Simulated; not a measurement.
Course of a relaxation: AlN

The cell of AlN is invented: 4-connected net, two elements alternating (Pnma, No. 62). The dimensions are guesses.

```yaml
crystal:
  lattice:
    - [4.51730, 0.00000, 0.00000]
    - [0.00000, 2.94450, 0.00000]
    - [0.00000, 0.00000, 4.78804]
  atoms:
    - { symbol: Al, position: [0.10000, 0.25000, 0.66000] }
    - { symbol: Al, position: [0.40000, 0.75000, 0.16000] }
    - { symbol: Al, position: [0.60000, 0.25000, 0.84000] }
    - { symbol: Al, position: [0.90000, 0.75000, 0.34000] }
    - { symbol: N, position: [0.72000, 0.25000, 0.50500] }
    - { symbol: N, position: [0.78000, 0.75000, 0.00500] }
    - { symbol: N, position: [0.22000, 0.25000, 0.99500] }
    - { symbol: N, position: [0.28000, 0.75000, 0.49500] }
```

All numbers below come from DFT PBE, scalar-relativistic, plane waves, PAW. Cutoff 420 eV, Gaussian smearing, Γ-centred meshes. Cell and atoms relax first on a coarse mesh and then on a converged one. In between, the cell is made exact in the group found at 0.06 Å. The steps can't lower the symmetry of their start. No spin polarisation.

Steps on the 4×6×4 mesh (8 atoms, 15 steps). The free energy counts from the last step; some steps are skipped; the plane-wave basis is renewed at times, which shifts energy and pressure.

| step | ΔF (meV/atom) | V (Å³/atom) | P (GPa) | largest force component (eV/Å) |
| --- | --- | --- | --- | --- |
| 1 | 1120.7 | 7.96 | 80.88 | 4.044 |
| 2 | 621.7 | 8.83 | 43.55 | 2.144 |
| 3 | 357.2 | 9.75 | 18.30 | 0.835 |
| 4 | 237.6 | 10.36 | 10.80 | 0.810 |
| 5 | 117.1 | 11.51 | -3.91 | 0.824 |
| 6 | 79.7 | 11.05 | 3.10 | 0.217 |
| 7 | 77.4 | 11.21 | -0.23 | 0.037 |
| 9 | 22.3 | 11.20 | 5.08 | 0.021 |
| 10 | 10.1 | 11.63 | 1.99 | 0.031 |
| 11 | 7.2 | 11.99 | -0.28 | 0.128 |
| 12 | 6.6 | 11.98 | -0.01 | 0.013 |
| 13 | 0.8 | 11.98 | 0.29 | 0.010 |
| 14 | 0.3 | 12.07 | 0.07 | 0.005 |
| 15 | 0.0 | 12.07 | 0.08 | 0.004 |

The relaxed structure, after a last relaxation on the converged mesh:

```cif
data_structure
_symmetry_space_group_name_H-M 'Pnma'
_symmetry_Int_Tables_number 62
_cell_length_a 5.7803
_cell_length_b 3.2041
_cell_length_c 5.2261
_cell_angle_alpha 90.000
_cell_angle_beta 90.000
_cell_angle_gamma 90.000
_cell_volume 96.79
loop_
_atom_site_label
_atom_site_type_symbol
_atom_site_symmetry_multiplicity
_atom_site_Wyckoff_symbol
_atom_site_fract_x
_atom_site_fract_y
_atom_site_fract_z
_atom_site_occupancy
Al1 Al 4 c 0.16389 0.25000 0.59474 1
N1 N 4 c 0.82271 0.25000 0.59912 1
```

The symmetry stays Pnma (No. 62). The volume per atom grows by 52.0 %, from 8.0 to 12.1 Å³. The shortest distance goes from 1.69 Å (Al–N) to 1.84 Å (Al–N). The energy falls by about 1.1 eV/atom (the start's value is from the coarse mesh). Around Al lie 4 N at 1.84–1.97 Å; around N lie 4 Al at 1.84–1.97 Å.

```
Volume per atom                          : 12.10 Å³
Density                                  : 2.81 g/cm³
Formation energy                         : −1.254 eV/atom
Gap on the 4×8×6 mesh of the 8-atom cell : 3.46 eV
```

Energies over the elements count from the elements' standard structures at the same level (N₂ as a molecule), with no fitted energy shifts.

The last run used Gaussian smearing of 0.02 eV. Kohn–Sham gaps at this level usually fall short of measured ones. Symmetry constrained the relaxation, so the result can be a saddle point. In all, the 4 runs took 100 s on 1 thread of Arm Neoverse V2, with other jobs on the host.
